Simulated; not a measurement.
## BeZn$_{5}$O$_{6}$: computed properties

The calculation used DFT PBE, scalar-relativistic, plane waves, PAW.

Settings: cutoff 420 eV, Γ-centred mesh 8×8×8 on the computed 12-atom cell, Gaussian smearing of 0.02 eV; no spin polarisation.

The structure is relaxed at this level of theory with its symmetry kept, and needn't be the ground state of this composition.

```yaml
crystal:
  lattice:
    - [2.13827, -6.47611, 0.00000]
    - [2.13827, 6.47611, 0.00000]
    - [0.00000, 0.00000, 4.19624]
  atoms:
    - { symbol: Be, position: [0.00000, 0.00000, 0.00000] }
    - { symbol: Zn, position: [0.34180, 0.65820, 0.00000] }
    - { symbol: Zn, position: [0.65820, 0.34180, 0.00000] }
    - { symbol: Zn, position: [0.50000, 0.50000, 0.50000] }
    - { symbol: Zn, position: [0.83810, 0.16190, 0.50000] }
    - { symbol: Zn, position: [0.16190, 0.83810, 0.50000] }
    - { symbol: O, position: [0.32668, 0.67332, 0.50000] }
    - { symbol: O, position: [0.67332, 0.32668, 0.50000] }
    - { symbol: O, position: [0.00000, 0.00000, 0.50000] }
    - { symbol: O, position: [0.86204, 0.13796, 0.00000] }
    - { symbol: O, position: [0.13796, 0.86204, 0.00000] }
    - { symbol: O, position: [0.50000, 0.50000, 0.00000] }
```

```json
{
  "Space group": "Cmmm (No. 65)",
  "Volume per atom": "9.68 Å³",
  "Formation energy from the elements' standard states (uncorrected)": "-1.343 eV/atom",
  "Kohn–Sham band gap": "0.75 eV",
  "Orbital (Löwdin) character of the top 1 eV of the valence band": "O 2p 80 %, Zn 3d 18 %",
  "Orbital (Löwdin) character of the lowest 1 eV of the conduction band": "Zn 4s 49 %, O 2s 25 %, O 2p 21 %"
}
```

The cell was found from a structure generator's guess, not taken from experiment. Kohn–Sham gaps at this level usually fall short of measured ones. Löwdin shares on free-atom orbitals overweight diffuse shells in the empty bands.

Wall-clock times with 12 atoms in the input, where recorded: PBE single point, 7.2 min; PBE cell relaxation, 12 min. They ran on one thread of Intel Xeon at 2.5 GHz (Skylake/Cascade Lake). Launch command: `dft run input.yaml --threads 1 --pin off --max-ram 2560MiB --backend cpu --events-out ev --progress --plain --runs-dir out`. The times give a sense of scale, and aren't a controlled comparison. The hosts were shared, and the program was a development build.
